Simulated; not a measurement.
# GeSe: LAPW beside PAW

Does the method matter for GeSe? The same cell, functional and mesh are run with all-electron LAPW, PAW with frozen cores and datasets made for this crystal. The cell is first relaxed from a guess with PAW; it needn't be the stable phase of this composition.

Program: an electronic-structure code. Level of theory: DFT PBE, scalar-relativistic. These are calculated values, not measurements.

## (1) Starting point

It takes space group F-43m (No. 216, cubic). The conventional cell has a = 5.612 Å, b = 5.612 Å, c = 5.612 Å, α = 90.00°, β = 90.00°, γ = 90.00°. Ge (site symmetry -43m) has 4 Se at 2.43 Å as nearest neighbours. Around Se (site symmetry -43m) lie 4 Ge at 2.43 Å.

As a file:

```
Ge Se
1.0
     0.00000    2.80598    2.80598
     2.80598    0.00000    2.80598
     2.80598    2.80598    0.00000
Ge Se
1 1
Direct
  0.00000 0.00000 0.00000
  0.25000 0.25000 0.25000
```

Atoms are numbered in the order of the input: Ge1, Se2.

## (2) Relaxing the guess with PAW

input.yaml

```yaml
crystal:
  lattice:
    - [0.0, 2.8059768536, 2.8059768536]
    - [2.8059768536, 0.0, 2.8059768536]
    - [2.8059768536, 2.8059768536, 0.0]
  atoms:
    - { symbol: Ge, position: [0.0, 0.0, 0.0] }
    - { symbol: Se, position: [0.25, 0.25, 0.25] }
kpoints:
  mp_grid: { grid: [10, 10, 10] }
scf:
  occupations: { method: fermi_dirac, width: 0.08 }
hamiltonian:
  xc: pbe
  pseudopotentials: { kind: paw }
output:
  forces: true
  stress: true
relax:
  f_tol: 0.005
  max_steps: 80
  cell: {}
```

The run is started by

```sh
$ dft run input.yaml --threads 1 --pin off --max-ram 2048MiB --backend cpu --events-out ev --progress --plain --runs-dir out
```

The runs that follow: All-electron LAPW; PAW with frozen cores; Datasets made for this crystal.

What does the calculation give? Wanted: pressure; gap; Bader charges; highest ELF.

**Answer**, as computed:

| quantity | value |
| --- | --- |
| pressure | LAPW 0.02, PAW 0.01, crystal datasets 0.02 GPa |
| gap (LAPW) | none |
| Bader charges (PAW) | Ge1 +0.67, Se2 -0.67 e |
| highest ELF (PAW) | 0.80, 0.82 Å from Se |

The pressure is within half a GPa of zero, so the volume is close to equilibrium at this level. Bands reach the Fermi level, so no gap opens at this level of theory, which can close a small real gap. Within 0.3 eV of the Fermi level the largest projected share is Ge 4p (46 %). The projection holds only the free atom's occupied shells (Ge 4s, Ge 4p, Se 4s, Se 4p in this range). In pressure, PAW differs from LAPW by less than 0.01 GPa.

Cost: 4 timed runs behind this (inputs of 2 atoms) took 16 to 42 s of wall time each, on one thread of Arm Neoverse V1. The hosts were shared, and the program was a development build.
